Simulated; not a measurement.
## Static calculation, AuIO

System: AuIO (dumbbells prototype, strained and with displaced atoms), 3 atoms in the cell.

Input (lattice in Å, positions in fractions of it)
```yaml
crystal:
  lattice:
    - [-3.409092, 0.017496, 3.580169]
    - [-0.146208, 3.32093, 3.451457]
    - [-3.475382, 3.515932, -0.048795]
  atoms:
    - { symbol: I, position: [0.694466, 0.502933, 0.653536] }
    - { symbol: Au, position: [1.148609, 0.934448, 1.047786] }
    - { symbol: O, position: [1.290175, 1.063162, 1.25604] }
kpoints:
  mp_grid: { grid: [2, 2, 2], shift: [0.5, 0.5, 0.5] }
hamiltonian:
  xc: pbe
  pseudopotentials: { kind: nc_fr }
scf:
  occupations: { method: fermi_dirac, width: 0.15 }
output:
  forces: true
  stress: true
  eigenvalues: true
magnetization:
  noncollinear: true
  spin_orbit: true
```

Theory: PBE with spin–orbit coupling, plane waves, norm-conserving pseudopotentials.

Results

* Plane-wave cutoff used: 1143 eV
* Pressure: -2.30 GPa
* Largest force: 0.704 eV/Å on O3
* Smearing term TS: 109.7 meV/atom
* Valence electrons: 32
* Irreducible k-points: 4
* CPU time: roughly 12 core-seconds on a shared host

| atom | Fx (eV/Å) | Fy (eV/Å) | Fz (eV/Å) |
| --- | --- | --- | --- |
| I1 | 0.199 | -0.134 | -0.190 |
| Au2 | 0.358 | -0.296 | 0.211 |
| O3 | -0.557 | 0.430 | -0.021 |

Stress tensor in GPa, compression positive:
```
-3.64 -2.46 -1.12
-2.46 -2.62  0.88
-1.12  0.88 -0.64
```

The stress includes the program's correction for the finite plane-wave basis.

The k-mesh is coarse, so these values belong to this mesh and can lie far from the converged ones. The elements were drawn onto a prototype; most such cells aren't known phases.
